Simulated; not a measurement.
Debugging a comparison of enthalpies under pressure of two structures of Ba (the Python package of the program (0.2.0)).

The script, `ba_transition.py`:
```python
"""Enthalpies of two structures of Ba under pressure."""

from dataclasses import dataclass

import dft
import numpy as np


@dataclass(frozen=True)
class Options:
    xc: str = "pbesol"
    kspacing: float = 0.15
    filling: str = "fermi_dirac"
    width_ev: float = 0.05


opts = Options()


def fcc(a_site, a):
    return (
        dft.Lattice.fcc(a)
        .space_group(225)
        .atom(a_site, (0, 0, 0))
        .primitive()
    )


def sc(a_site, a):
    return (
        dft.Lattice.cubic(a)
        .space_group(221)
        .atom(a_site, (0, 0, 0))
    )


def run_phase(name, crystal, pressure=0.0):
    calc = (
        crystal.calculation()
        .functional(opts.xc)
        .basis(34 * dft.Ry)
        .kpoints(spacing=opts.kspacing)
        .occupations(opts.filling, width=opts.width_ev)
    )
    calc = calc.relax(force_tolerance=0.01, max_steps=30, cell=True, pressure=pressure)
    return calc.run()


def volume_per_atom(outcome):
    return abs(np.linalg.det(outcome.lattice.cell_ang)) / len(outcome.lattice.sites)

phases = {}
phases["fcc"] = fcc("Ba", 6.32)
phases["sc"] = sc("Ba", 4.11)

# H = E + PV, with 1 eV per cubic angstrom equal to 160.2 GPa
pressures = [0, 5, 10, 20]
enthalpy, volume = {name: [] for name in phases}, {name: [] for name in phases}
for p in pressures:
    for name, crystal in phases.items():
        o = run_phase(name, crystal, pressure=p)
        volume[name].append(volume_per_atom(o))
        enthalpy[name].append(o.report["energy_sigma0_ev"] / len(o.lattice.sites) + p * volume[name][-1])
gap = np.array(enthalpy["sc"]) - np.array(enthalpy["fcc"])
rows = [(p, va, vb, 1000 * d) for p, va, vb, d in zip(pressures, volume["fcc"], volume["sc"], gap)]
print("   P (GPa)  V fcc (A^3/atom)  V sc (A^3/atom)  H(sc) - H(fcc) (meV/atom)")
for row in rows:
    print(f"{row[0]:10d}  {row[1]:16.3f}  {row[2]:15.3f}  {row[3]:+25.1f}")
crossings = [p0 - g0 * (p1 - p0) / (g1 - g0) for p0, p1, g0, g1 in zip(pressures, pressures[1:], gap, gap[1:]) if g0 * g1 < 0]
print("crossing near", [round(float(p), 1) for p in crossings], "GPa") if crossings else print("no crossing in this range")
```

```console
$ python ba_transition.py
   P (GPa)  V fcc (A^3/atom)  V sc (A^3/atom)  H(sc) - H(fcc) (meV/atom)
         0            58.438           55.548                     +275.2
         5            39.442           38.649                    -3718.1
        10            32.070           32.265                    +2151.0
        20            25.234           26.917                   +33748.6
crossing near [0.3, 8.2] GPa
```

The script ran to its end, but the result can't be trusted. Why?

The fault: the PV term multiplies GPa by cubic angstrom with no conversion to eV. The correction:

```diff
--- before
+++ after
@@ -62,3 +62,3 @@
         volume[name].append(volume_per_atom(o))
-        enthalpy[name].append(o.report["energy_sigma0_ev"] / len(o.lattice.sites) + p * volume[name][-1])
+        enthalpy[name].append(o.report["energy_sigma0_ev"] / len(o.lattice.sites) + p * volume[name][-1] / 160.21766)
 gap = np.array(enthalpy["sc"]) - np.array(enthalpy["fcc"])
```

After the fix:

Output of `python ba_transition.py`:
```text
   P (GPa)  V fcc (A^3/atom)  V sc (A^3/atom)  H(sc) - H(fcc) (meV/atom)
         0            58.438           55.548                     +275.2
         5            39.442           38.649                     +221.1
        10            32.070           32.265                     +216.2
        20            25.234           26.917                     +284.4
no crossing in this range
```

What to keep in mind:
- At a fixed pressure a relaxation lowers the enthalpy F + PV, while F alone can rise.
- Only these two structures are compared, at zero temperature and with their symmetry kept; either may be hypothetical, and another phase may be lower than both. Differences under 10 to 15 meV an atom lie within the error of mesh and functional.
- The cells are prototypes set up for this calculation and needn't exist.
- It ran for 2.6 min on 1 thread of Arm Neoverse V1, on a shared host, peak memory 0.46 GiB.
